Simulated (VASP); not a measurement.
# Settings for MgO: effective masses

MgO, Fm-3m (no. 225), 2 atoms in the cell. PBE, effective masses by finite differences; PAW potentials Mg, O (PBE set). VASP 6.6.1.

Wanted: masses at the band edges within 5 %; gap between the edges within 0.01 eV.

POSCAR:
```
MgO
1.0
    0.0000000000      2.0970013927      2.0970013927
    2.0970013927      0.0000000000      2.0970013927
    2.0970013927      2.0970013927      0.0000000000
Mg O
1 1
Direct
    0.0000000000      0.0000000000      0.0000000000
    0.5000000000      0.5000000000      0.5000000000
```

The series start from Step in k (1/Å): 0.02; Cutoff ENCUT (eV): 500; k mesh: 9 × 9 × 9; SCF threshold EDIFF (eV): 1e-8. Each series keeps the choices made before it, and each single choice may use up half of a tolerance. Times cover all steps of a run.

## Step in k (1/Å)

| Step in k (1/Å) | Masses at the band edges, largest deviation | Gap between the edges (eV) | Time (s) |
|---|---|---|---|
| 0.1 | 2.3 % | 4.854 | 21 |
| 0.05 | 0.71 % | 4.854 | 21 |
| 0.02 | 0.49 % | 4.854 | 21 |
| 0.008 (reference) | 0 % | 4.854 | 20 |

Chosen: 0.1, the loosest value from which every tighter one stays within half of the tolerance.

## Cutoff ENCUT (eV)

| Cutoff ENCUT (eV) | Masses at the band edges, largest deviation | Gap between the edges (eV) | Time (s) |
|---|---|---|---|
| 300 | – | 4.741 | 13 |
| 400 | 0.72 % | 4.863 | 18 |
| 500 | 0.12 % | 4.854 | 21 |
| 700 (reference) | 0 % | 4.856 | 43 |

Chosen: 500.

## k mesh

| k mesh | Masses at the band edges, largest deviation | Gap between the edges (eV) | Time (s) |
|---|---|---|---|
| 4 × 4 × 4 | 0.22 % | 4.846 | 19 |
| 6 × 6 × 6 | 0.028 % | 4.853 | 18 |
| 9 × 9 × 9 | 0 % | 4.854 | 21 |
| 11 × 11 × 11 (reference) | 0 % | 4.854 | 20 |

Chosen: 6 × 6 × 6.

## SCF threshold EDIFF (eV)

| SCF threshold EDIFF (eV) | Masses at the band edges, largest deviation | Gap between the edges (eV) | Time (s) |
|---|---|---|---|
| 0.0001 | 0 % | 4.853 | 12 |
| 1e-6 | 0 % | 4.853 | 15 |
| 1e-8 (reference) | 0 % | 4.853 | 18 |

Chosen: 0.0001.

## All choices together

| Input | Masses at the band edges, largest deviation | Gap between the edges (eV) | Time (s) |
|---|---|---|---|
| program defaults, k points 0.5 per Å apart (naive) | 15 % | 4.864 | 5.8 |
| chosen settings | 2.4 % | 4.853 | 12 |
| reference settings throughout | 0 % | 4.856 | 35 |

The tolerance is met.

## The input

INCAR.step1:
```
SYSTEM = MgO
PREC     = Accurate       ! precision mode
ENCUT    = 500            ! plane-wave cutoff, eV
EDIFF    = 1E-4           ! SCF threshold, eV
ISMEAR   = 0              ! smearing method
SIGMA    = 0.02           ! smearing width, eV
LASPH    = .TRUE.         ! aspherical terms in the spheres
LREAL    = .FALSE.        ! projectors in reciprocal space
ALGO     = Normal         ! electronic algorithm
NELM     = 120            ! most SCF steps
LWAVE    = .TRUE.         ! write WAVECAR
LCHARG   = .FALSE.        ! write CHGCAR
NBANDS   = 11             ! bands
KPAR     = 2            
GGA      = PE             ! functional
```

INCAR.step2, as INCAR.step1 but for:
```
+ ISTART = 1
+ LORBIT = 10
```

INCAR.step3, as INCAR.step2 but for:
```
- LWAVE = .TRUE.
+ LWAVE = .FALSE.
```

KPOINTS:
```
Automatic mesh
0
Gamma
  6 6 6
  0 0 0
```

KPOINTS_OPT.step1:
```
path GXWKGLUWLK,UX
16
line-mode
reciprocal
 0.0000000000  0.0000000000  0.0000000000  G
 0.5000000000  0.0000000000  0.5000000000  X

 0.5000000000  0.0000000000  0.5000000000  X
 0.5000000000  0.2500000000  0.7500000000  W

 0.5000000000  0.2500000000  0.7500000000  W
 0.3750000000  0.3750000000  0.7500000000  K

 0.3750000000  0.3750000000  0.7500000000  K
 0.0000000000  0.0000000000  0.0000000000  G

 0.0000000000  0.0000000000  0.0000000000  G
[... 6 lines left out ...]
 0.5000000000  0.2500000000  0.7500000000  W

 0.5000000000  0.2500000000  0.7500000000  W
 0.5000000000  0.5000000000  0.5000000000  L

 0.5000000000  0.5000000000  0.5000000000  L
 0.3750000000  0.3750000000  0.7500000000  K

 0.6250000000  0.2500000000  0.6250000000  U
 0.5000000000  0.0000000000  0.5000000000  X
```

KPOINTS_OPT.step2:
```
band edges and their surroundings
46
Reciprocal
  0.0000000000   0.0000000000   0.0000000000 1
  0.0000000000   0.0100124441   0.0100124441 1
 -0.0000000000  -0.0100124441  -0.0100124441 1
  0.0100124441   0.0000000000   0.0100124441 1
 -0.0100124441   0.0000000000  -0.0100124441 1
  0.0100124441   0.0100124441   0.0000000000 1
 -0.0100124441  -0.0100124441   0.0000000000 1
  0.0100124441   0.0100124441   0.0200248882 1
 -0.0100124441   0.0100124441  -0.0000000000 1
[... 30 lines left out ...]
 -0.0000000000  -0.0100124441   0.0100124441 1
  0.0000000000   0.0100124441  -0.0100124441 1
 -0.0200248882  -0.0100124441  -0.0100124441 1
  0.0070798671   0.0070798671   0.0141597343 1
 -0.0070798671  -0.0070798671  -0.0141597343 1
  0.0115613746   0.0115613746   0.0115613746 1
 -0.0115613746  -0.0115613746  -0.0115613746 1
```

KPOINTS_OPT.step3:
```
band edges and their surroundings
46
Reciprocal
  0.0000000000   0.0000000000   0.0000000000 1
  0.0000000000   0.0333748137   0.0333748137 1
 -0.0000000000  -0.0333748137  -0.0333748137 1
  0.0333748137   0.0000000000   0.0333748137 1
 -0.0333748137   0.0000000000  -0.0333748137 1
  0.0333748137   0.0333748137   0.0000000000 1
 -0.0333748137  -0.0333748137   0.0000000000 1
  0.0333748137   0.0333748137   0.0667496275 1
 -0.0333748137   0.0333748137   0.0000000000 1
[... 30 lines left out ...]
  0.0000000000  -0.0333748137   0.0333748137 1
 -0.0000000000   0.0333748137  -0.0333748137 1
 -0.0667496275  -0.0333748137  -0.0333748137 1
  0.0235995571   0.0235995571   0.0471991142 1
 -0.0235995571  -0.0235995571  -0.0471991142 1
  0.0385379154   0.0385379154   0.0385379154 1
 -0.0385379154  -0.0385379154  -0.0385379154 1
```

Commands (each step's output is kept before the next begins):
```
cat potpaw_PBE.64/Mg/POTCAR potpaw_PBE.64/O/POTCAR > POTCAR
cp INCAR.step1 INCAR
cp KPOINTS_OPT.step1 KPOINTS_OPT
mpirun -np 2 vasp_std > vasp.out
cp INCAR.step2 INCAR
cp KPOINTS_OPT.step2 KPOINTS_OPT
mpirun -np 2 vasp_std > vasp.out
cp INCAR.step3 INCAR
cp KPOINTS_OPT.step3 KPOINTS_OPT
mpirun -np 2 vasp_std > vasp.out
```

Limits: very small steps in k measure the noise of the levels more than their curvature; spin-orbit coupling is left out, which splits the bands that meet at the valence top and changes their masses.

The chosen input took VASP 6.6.1 12 s on 2 cores (Intel Xeon Platinum 8488C (Sapphire Rapids)), a shared host.

## An input that fails: step far under the noise of the levels

It runs to its end, but against the unchanged starting input it is off by 53 % in the masses at the band edges, 0.000 eV in the gap between the edges.

Step in k (1/Å): 0.02 becomes 0.0005.

Changes against the starting input:
```
(step 3)
- EDIFF = 1e-08
+ EDIFF = 0.0001
```
